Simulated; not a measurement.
Lu and Al on the sites of wurtzite: ordering energies of LuAl3N4

These are results of an electronic-structure code, DFT PBE, scalar-relativistic, plane waves, PAW, not measurements. All cells share a 420 eV cutoff and Γ-centred k meshes spaced about 0.3 Å⁻¹ or finer (0.25 for metals, 2π included). No spin polarisation.

These are static total energies at zero pressure. Each row is a relaxed arrangement of Lu and Al on shared sites of the wurtzite type. The column n gives the unlike atoms among the 12 nearest shared sites, averaged over those sites; energies count from the lowest row.

```tsv
row	space group	source	atoms	n (of 12)	V (Å³/atom)	gap on mesh (eV)	ΔE (meV/atom)
1	P3m1 (No. 156)	invented	8	3.00	12.10	2.72	79
2	Pmn2_1 (No. 31)	invented	16	6.00	12.01	3.21	0
3	P6_3mc (No. 186)	invented	16	6.00	12.08	3.07	?
```

The cell of row 3:

```cif
data_structure
_symmetry_space_group_name_H-M 'P 1'
_symmetry_Int_Tables_number 1
_cell_length_a 6.5855
_cell_length_b 6.5855
_cell_length_c 5.1451
_cell_angle_alpha 90.000
_cell_angle_beta 90.000
_cell_angle_gamma 120.000
_cell_volume 193.24
loop_
_atom_site_label
_atom_site_type_symbol
_atom_site_fract_x
_atom_site_fract_y
_atom_site_fract_z
_atom_site_occupancy
Lu1 Lu 0.66667 0.33333 0.48269 1
Lu2 Lu 0.33333 0.66667 0.98269 1
Al1 Al 0.31937 0.15969 0.99613 1
Al2 Al 0.84031 0.15969 0.99613 1
Al3 Al 0.84031 0.68063 0.99613 1
Al4 Al 0.15969 0.31937 0.49613 1
Al5 Al 0.15969 0.84031 0.49613 1
Al6 Al 0.68063 0.84031 0.49613 1
N1 N 0.30425 0.15213 0.36532 1
N2 N 0.84787 0.15213 0.36532 1
N3 N 0.84787 0.69575 0.36532 1
N4 N 0.66667 0.33333 0.92299 1
N5 N 0.15213 0.30425 0.86532 1
N6 N 0.15213 0.84787 0.86532 1
N7 N 0.69575 0.84787 0.86532 1
N8 N 0.33333 0.66667 0.42299 1
```

Q: Estimate the missing energy, and say where the row ranks.

A: 28 meV/atom, above row 2 and below row 1. The energy falls with n on the whole, though n alone doesn't fix it. Rows 2 and 3 share n and still differ by 28 meV/atom, so farther pairs, strain or a change of electronic state count too. Row 3: Around Lu lie 4 N at 2.15–2.27 Å, 1 N at 2.88 Å and 12 Al at 3.19–3.30 Å; around Al lie 4 N at 1.90–2.02 Å, 6 Al at 3.15 Å, 4 Lu at 3.19–3.30 Å and 1 N at 3.25 Å; around N on a site of symmetry m lie 3 Al at 1.90 Å and 1 Lu at 2.15 Å; N on a site of symmetry 3m has 3 Al at 2.02 Å and 1 Lu at 2.27 Å.

Kohn–Sham gaps at this level usually fall short of measured ones. The best arrangement computed on the zinc blende type lies 73 meV/atom higher than the lowest row. Only small cells were tried; in real samples the shared sites are often disordered. Some candidate types were left out of the draw beforehand, so a known form may be missing.

Timing: 12 of the runs behind this (PBE cell relaxation; inputs of 8 to 16 atoms) took 26 s to 10 min of wall time each (median 1.8 min), on one thread of Intel Xeon at 2.5 GHz (Skylake/Cascade Lake). Launch command: `dft run input.yaml --threads 1 --pin off --max-ram 2560MiB --backend cpu --events-out ev --progress --plain --runs-dir out`. The hosts were shared with other jobs. The program was a development build.
